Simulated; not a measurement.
# Forms of HfSnGeAu₃: one energy to predict

All numbers below come from an electronic-structure code, DFT PBE, scalar-relativistic, plane waves, PAW. All cells share a 420 eV cutoff and Γ-centred k meshes spaced at most about 0.3 Å⁻¹ (about 0.25 or finer for metals, 2π included). No spin polarisation.

All energies are static (0 K, no zero-point motion). Rows are sorted by volume; energies count from the lowest form computed. Coordination counts Au, Hf or Sn atoms around Ge (for each partner element, those within 1.25 times its shortest distance or 1.15 times the sum of covalent radii, where it is the nearest in units of that sum or under 1.3; a plus sign parts groups by distance over the sum of covalent radii).

```
row   form    source  atoms  coordination  V (Å³/atom)  gap on mesh (eV)  ΔE (meV/atom)
  1    R3m  invented      6          Ge 9         20.0                 0             29
  2  P-6m2  invented      6         Ge 12         21.4                 0              4
  3  P-6m2  invented      6        Ge 3+3         21.7                 0             50
  4   P3m1  invented      6        Ge 2+9         23.4                 0              0
  5   P3m1  invented      6        Ge 3+1         24.7                 0              ?
```

The cell of row 5:

```
Hf Sn Ge Au
1.0
     4.54448    0.00000    0.00000
    -2.27224    3.93564    0.00000
     0.00000    0.00000    8.28088
Hf Sn Ge Au
1 1 1 3
Cartesian
  0.0000 0.0000 4.4812
  2.2722 1.3119 2.3401
  2.2722 1.3119 7.3243
  0.0000 0.0000 1.5916
  0.0000 2.6238 3.7451
  0.0000 0.0000 7.1502
```

Question: How far above the lowest form does the open row lie?

Answer: 65 meV/atom, which puts it above row 3, the highest in the table. Counting Au, Hf or Sn atoms around Ge, row 5 has Ge 3+1 and the lowest form (row 4) has Ge 2+9.

An observed structure of this formula, if there is one, may be missing.

The k mesh leaves some 4 meV/atom of noise in the energy of each metallic cell. These runs have no spin–orbit coupling, which can matter for Au and Hf. Cells relaxed within their symmetry can be saddle points. Some structure types and database cells were kept out of the candidates from the start, so a known form may be missing.
